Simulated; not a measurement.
Level of theory: DFT PBE, scalar-relativistic, plane waves, PAW. Several structures of Hf2SiOF2 were relaxed, and the powder pattern of one of them was computed from 10° to 70° in 2θ (λ = 1.5406 Å; lines under 1 % are left out).

Cu Kα1 powder pattern (kinematic, no thermal factors).
| 2θ (°) | relative intensity |
| --- | --- |
| 13.75 | 7 |
| 27.48 | 20 |
| 27.70 | 27 |
| 30.84 | 100 |
| 39.41 | 37 |
| 42.09 | 5 |
| 48.58 | 36 |
| 50.73 | 1 |
| 51.00 | 27 |
| 56.71 | 3 |
| 56.84 | 23 |
| 57.22 | 4 |
| 58.65 | 18 |
| 64.26 | 9 |
| 64.61 | 6 |
| 66.19 | 7 |

Question: Which structure gives it?
1.

```cif
data_structure
_symmetry_space_group_name_H-M 'P4mm'
_symmetry_Int_Tables_number 99
_cell_length_a 3.2075
_cell_length_b 3.2075
_cell_length_c 7.7740
_cell_angle_alpha 90.000
_cell_angle_beta 90.000
_cell_angle_gamma 90.000
_cell_volume 79.98
loop_
_atom_site_label
_atom_site_type_symbol
_atom_site_symmetry_multiplicity
_atom_site_Wyckoff_symbol
_atom_site_fract_x
_atom_site_fract_y
_atom_site_fract_z
_atom_site_occupancy
Hf1 Hf 1 b 0.50000 0.50000 0.74735 1
Hf2 Hf 1 a 0.00000 0.00000 0.18683 1
Si1 Si 1 b 0.50000 0.50000 0.39212 1
O1 O 1 a 0.00000 0.00000 0.71266 1
F1 F 2 c 0.50000 0.00000 0.98052 1
```

2.

```cif
data_structure
_symmetry_space_group_name_H-M 'P4/mmm'
_symmetry_Int_Tables_number 123
_cell_length_a 4.3329
_cell_length_b 4.3329
_cell_length_c 4.5314
_cell_angle_alpha 90.000
_cell_angle_beta 90.000
_cell_angle_gamma 90.000
_cell_volume 85.07
loop_
_atom_site_label
_atom_site_type_symbol
_atom_site_symmetry_multiplicity
_atom_site_Wyckoff_symbol
_atom_site_fract_x
_atom_site_fract_y
_atom_site_fract_z
_atom_site_occupancy
Hf1 Hf 2 e 0.00000 0.50000 0.50000 1
Si1 Si 1 a 0.00000 0.00000 0.00000 1
O1 O 1 b 0.00000 0.00000 0.50000 1
F1 F 2 h 0.50000 0.50000 0.73517 1
```

3.

```cif
data_structure
_symmetry_space_group_name_H-M 'P-3m1'
_symmetry_Int_Tables_number 164
_cell_length_a 3.7456
_cell_length_b 3.7456
_cell_length_c 6.4351
_cell_angle_alpha 90.000
_cell_angle_beta 90.000
_cell_angle_gamma 120.000
_cell_volume 78.18
loop_
_atom_site_label
_atom_site_type_symbol
_atom_site_symmetry_multiplicity
_atom_site_Wyckoff_symbol
_atom_site_fract_x
_atom_site_fract_y
_atom_site_fract_z
_atom_site_occupancy
Hf1 Hf 2 d 0.33333 0.66667 0.22267 1
Si1 Si 1 b 0.00000 0.00000 0.50000 1
O1 O 1 a 0.00000 0.00000 0.00000 1
F1 F 2 d 0.33333 0.66667 0.83435 1
```

Answer: 3. Its strongest line, at 2θ = 30.84°, has d = λ/(2 sin θ) = 2.897 Å and is the (1 0 1) reflection of the conventional P-3m1 cell with a = 3.746 Å, c = 6.435 Å. The others have their strongest lines at 30.1° (1); 35.3° (2).

The cells needn't be stable.
